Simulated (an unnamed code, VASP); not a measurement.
**PtS2 in VASP and in the unnamed code**

INCAR

```
SYSTEM = PtS2
PREC = Accurate
ENCUT = 520
EDIFF = 1E-6
ISMEAR = 0
SIGMA = 0.1
LREAL = .False.
LASPH = .True.
NELM = 80
ALGO = Fast
ISIF = 2
LWAVE = .False.
LCHARG = .False.
LDIPOL = .True.
IDIPOL = 3
DIPOL = 0.5 0.5 0.500
GGA = PE
IVDW = 12
NBANDS = 18
```

Contents of KPOINTS:

```
regular mesh
0
Gamma
  6 6 1
  0 0 0
```

Contents of POSCAR:

```
PtS2
1.0
    3.1196441600      0.0000000000      0.0000000000
   -1.5598220800      2.7016910933      0.0000000000
    0.0000000000      0.0000000000     32.0000000000
Pt S
1 2
Direct
    0.0000000000      0.0000000000      0.5000000000
    0.3333333333      0.6666666667      0.5457623425
    0.3333333333      0.6666666667      0.4542376575
```

Input for the unnamed code:

```yaml
crystal:
  lattice:
    - [3.11964416, 0.0, 0.0]
    - [-1.55982208, 2.7016910933, 0.0]
    - [0.0, 0.0, 32.0]
  atoms:
    - { symbol: Pt, position: [0.0, 0.0, 0.5] }
    - { symbol: S, position: [0.3333333333, 0.6666666667, 0.5457623425] }
    - { symbol: S, position: [0.3333333333, 0.6666666667, 0.4542376575] }
  periodic: [true, true, false]
basis:
  ecutwfc: 420
kpoints:
  mp_grid: { grid: [6, 6, 1] }
hamiltonian:
  xc: pbe
  dispersion: d3bj
scf:
  occupations: { method: gaussian, width: 0.1 }
output:
  forces: true
  stress: true
  eigenvalues: true
```

The cell was built by a generator and needn't be a form met in nature.

Alike in both runs: task single point; functional PBE; dispersion D3(BJ); k mesh 6 × 6 × 1; occupations gaussian, width 0.1 eV; no spin polarisation.

|  | VASP | unnamed code |
| --- | --- | --- |
| version | VASP 6.6.1 | unnamed code |
| potentials or method | VASP PAW PBE potentials, release 64 (Pt, S) | scalar-relativistic, plane waves, PAW |
| plane-wave cutoff (eV) | 520 | 420 |
| valence electrons in the cell | 22 | 30 |

```csv
,VASP,unnamed code,unnamed code less VASP
gap on the k mesh at the Fermi level (eV),none,none,-
rms of the force components (eV/Å),1.085,1.108,+0.0227
"work function, face that differs most (eV)",5.01,5.04,+0.034
```

Atom by atom the forces differ by 0.023 eV/Å (rms over components). A gap of «none» marks a metal or a gap that the smearing closes. The two sets of potentials don't hold the same shells in valence.

Caveats: the k mesh is coarse (spacing up to 0.39 Å⁻¹), so the values aren't converged. The runs have no spin-orbit coupling, so splittings on Pt are missing.

Time and hardware:

|  | VASP | unnamed code |
| --- | --- | --- |
| wall time | not given | 4.8 s |
| run on | 1 core | 1 thread |
| processor | Intel Xeon 6975P-C (Granite Rapids) | Arm Neoverse V1 |
| launch command | `mpirun -np 1 vasp_std > vasp.out` | `dft run input.yaml --threads 1 --pin off --max-ram 3072MiB --backend cpu --events-out ev --progress --plain --runs-dir out` |

Each time is that of a single run on a host shared with other jobs, which can slow it. A time includes anything else that the run computed. The unnamed code was a development build.
